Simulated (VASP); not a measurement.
Sheet: RbO3, a sheet with vacuum.

```
Rb O
1.0
     3.71524    0.00000    0.00000
     0.00000    4.73442    0.00000
     0.00000    0.00000   17.00000
Rb O
1 3
Direct
  0.00000 0.00000 0.50000
  0.00000 0.50000 0.50000
  0.50000 0.00000 0.41432
  0.50000 0.00000 0.58568
```

The cell was built by a generator and needn't be a form met in nature.

The cell isn't the ideal one: species swapped into a sheet of the PrO3 type.

Base run:

| Property | Result |
| --- | --- |
| Program | VASP 6.6.1 |
| Functional | PBE |
| Potentials or basis | VASP PAW PBE potentials, release 64 (Rb_sv, O) |
| Cutoff | 520 eV |
| k mesh | 6 × 4 × 1 |
| Occupations | gaussian, width 0.1 eV |
| Spin | no spin polarisation |

Its results: band gap on the k mesh none (metal or under the smearing width); largest force 0.213 eV/Å.

**Question.** The run is repeated on the same cell with these changes: spin from no spin polarisation to collinear spin, typed start; further incar settings from ALGO = Normal; EDIFF = 1e-06; NBANDS = 22 to ALGO = Fast; EDIFF = 1e-06; NBANDS = 26. What comes out?

**Answer.** Band gap on the k mesh none (metal or under the smearing width); net moment 5.00 μB per cell; site moments Rb +0.25; O +1.28 μB; largest force 0.896 eV/Å.

Caveats: an odd number of electrons without spin polarisation forces a metal (some runs); a magnetic or distorted state may lie lower (some runs).

Cost: of two timed runs behind this (PBE single point; inputs of 4 atoms), the shorter needed 4 min of wall time and the longer 5.9 min, on one MPI rank of Intel Xeon Platinum 8488C (Sapphire Rapids). Launch command: `mpirun -np 1 vasp_std > vasp.out`. The hosts were shared with other jobs.
